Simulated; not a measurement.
Notes on CsYS2

```
Y Cs S
1.0
     4.34531    0.00000    0.00000
    -2.17266    3.76315    0.00000
    -2.17266    1.25438    7.26595
Y Cs S
1 1 2
Direct
  0.50000 0.50000 0.50000
  0.00000 0.00000 0.00000
  0.24260 0.75740 0.72780
  0.75740 0.24260 0.27220
```

The numbers come from plane-wave PAW DFT: r2SCAN, spin-orbit coupling, 500 eV, 6×6×6 Γ-centred k points, fermi-dirac occupations (width 0.1 eV). Nothing was relaxed.

The state carries no moments; the state need not be the lowest.

Problem. Is there a gap, and of what kind?

Solution. The gap is 2.17 eV, indirect (the least direct gap found is 2.51 eV).

Problem. Which element gives electrons and which takes them?

Solution. Bader charges in e: Cs +0.76, Y +2.08, S -1.42. In the mean Y gives up most and S takes most.

Problem. Which atom feels the largest force, and which way?

Solution. The largest is on S4 (and as large on other atoms): 2.60 eV/Å, components (0.00, 0.00, 2.60). It makes 57° with the line to a nearest neighbour, Y1 at 3.01 Å.

Problem. What does the stress say?

Solution. The pressure is -2.0 GPa (compression positive), so with the atoms held at these fractions the cell would first shrink; the forces are large, so a full relaxation may end otherwise. The principal stresses -3.6, -3.6, 1.3 GPa differ, so its shape would change too.

Problem. Which orbitals make up the band edges?

Solution. Within 0.7 eV of the edges, the states project mainly on S p (86 %) below the gap and on Y d (82 %) above it.

Origin: a known structure type with other elements, at an estimated volume, so it need not be a known compound. Caveats: atoms or cell far from equilibrium.

Run time: the run behind this (4 atoms in its input) needed 91 s on 2 threads (processor not recorded). The program was a development build.
